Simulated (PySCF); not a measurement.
The system is FSiH3, in a box.

```
F Si H
1.0
    12.00000    0.00000    0.00000
     0.00000   12.00000    0.00000
     0.00000    0.00000   12.00000
F Si H
1 1 3
Direct
  0.41129 0.51634 0.59874
  0.52111 0.50116 0.52468
  0.48685 0.48672 0.40693
  0.58155 0.40128 0.56487
  0.59088 0.60222 0.53752
```

Base run:

```yaml
Program: PySCF 2.14.0
Functional: BLYP
Dispersion: D3(BJ)
Potentials_or_basis: cc-pvdz (all-electron)
k_mesh: 1 × 1 × 1
Occupations: fixed
Spin: no spin polarisation
```

Its results: gap between the frontier levels 7.57 eV.

**Question.** After a change of settings the same cell gave: gap between the frontier levels 8.57 eV. Which change was it?
A. functional from BLYP to r2SCANh; dispersion from D3(BJ) to D4
B. functional from BLYP to B3PW91; dispersion from D3(BJ) to D3
C. functional from BLYP to MN15-L; dispersion from D3(BJ) to none

**Answer.** C.

Caveats: this is a molecule in a periodic box at the Γ point, so its band gap is the HOMO-LUMO gap; the basis of atomic orbitals isn't converged, which shifts pressures, moduli and gaps.

Runs at the PBE level aren't shown here.

Timing: 4 timed runs behind this (inputs of 5 atoms) took 5.9 to 11 s of wall time each, on 2 threads of Arm Neoverse V2. The hosts were shared with other jobs.
